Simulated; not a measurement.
Method: DFT PBE, scalar-relativistic, plane waves, PAW. Cutoff 420 eV, Γ-centred meshes of about 0.25 Å⁻¹ or finer for metals and 0.3 Å⁻¹ for insulators (2π included), Gaussian smearing. No spin polarisation.

Temperature and zero-point effects are left out.

Two relaxed structures of LaHfO:

A.

```cif
data_structure
_symmetry_space_group_name_H-M 'Pmmn:1'
_symmetry_Int_Tables_number 59
_cell_length_a 3.7134
_cell_length_b 5.2744
_cell_length_c 6.7432
_cell_angle_alpha 90.000
_cell_angle_beta 90.000
_cell_angle_gamma 90.000
_cell_volume 132.07
loop_
_atom_site_label
_atom_site_type_symbol
_atom_site_symmetry_multiplicity
_atom_site_Wyckoff_symbol
_atom_site_fract_x
_atom_site_fract_y
_atom_site_fract_z
_atom_site_occupancy
La1 La 2 b 0.00000 0.50000 0.61076 1
Hf1 Hf 2 a 0.50000 0.50000 0.07513 1
O1 O 2 a 0.50000 0.50000 0.38049 1
```

B.

```cif
data_structure
_symmetry_space_group_name_H-M 'P-6m2'
_symmetry_Int_Tables_number 187
_cell_length_a 3.6229
_cell_length_b 3.6229
_cell_length_c 5.7470
_cell_angle_alpha 90.000
_cell_angle_beta 90.000
_cell_angle_gamma 120.000
_cell_volume 65.33
loop_
_atom_site_label
_atom_site_type_symbol
_atom_site_symmetry_multiplicity
_atom_site_Wyckoff_symbol
_atom_site_fract_x
_atom_site_fract_y
_atom_site_fract_z
_atom_site_occupancy
La1 La 1 f 0.66667 0.33333 0.50000 1
Hf1 Hf 1 c 0.33333 0.66667 0.00000 1
O1 O 1 e 0.66667 0.33333 0.00000 1
```

Problem. Which would you expect to be lower, and how large is the difference?

Solution. B is lower, by 35 meV/atom. A has space group Pmmn (No. 59), 22.0 Å³/atom and no gap on its mesh; B has space group P-6m2 (No. 187), 21.8 Å³/atom and no gap. Counting O atoms around Hf and La (those within 1.25 times the shortest such distance or 1.15 times the sum of covalent radii, 1.27 where that leaves under three), A has La 4, Hf 1 and B has La 2, Hf 3. In A, La has 2 O at 2.42 Å, 2 O at 2.64 Å, 2 Hf at 3.38 Å, 6 La at 3.55–3.71 Å, 2 Hf at 3.64 Å and 2 Hf at 4.06 Å; Hf has 1 O at 2.06 Å, 4 Hf at 3.38 Å, 2 La at 3.38 Å, 2 La at 3.64 Å, 2 Hf at 3.71 Å and 2 La at 4.06 Å; O is surrounded by 1 Hf at 2.06 Å, 2 La at 2.42 Å and 2 La at 2.64 Å. In B, La is surrounded by 2 O at 2.87 Å, 6 Hf at 3.55 Å and 6 La at 3.62 Å; Hf has 3 O at 2.09 Å, 6 La at 3.55 Å and 6 Hf at 3.62 Å; O has 3 Hf at 2.09 Å and 2 La at 2.87 Å. Both come from trial cells of a structure search, whose lowest cell (Cmmm, 19.8 Å³/atom) lies 177 meV/atom below the lower of the two.

Spin–orbit coupling, which can matter for Hf, is left out. In P-6m2 an odd number of electrons in the primitive cell allows no gap without spin; a larger cell or a magnetic state could open one. A magnetic state wasn't ruled out in cells without spin, among them P-6m2. Cells relaxed within their symmetry can be saddle points. Some candidate types were left out of the draw beforehand, so a known form may be missing.

Run times: 3 of the runs behind this (PBE cell relaxation; inputs of 3 to 6 atoms) took 26 s to 8.3 min of wall time each, on 1 to 4 threads of Intel Xeon 6975P-C (Granite Rapids). Launch command of the longest: `dft run input.yaml --threads 1 --pin off --max-ram 2560MiB --backend cpu --events-out ev --progress --plain --runs-dir out`. The hosts were shared, so the times are rough. The program was a development build.
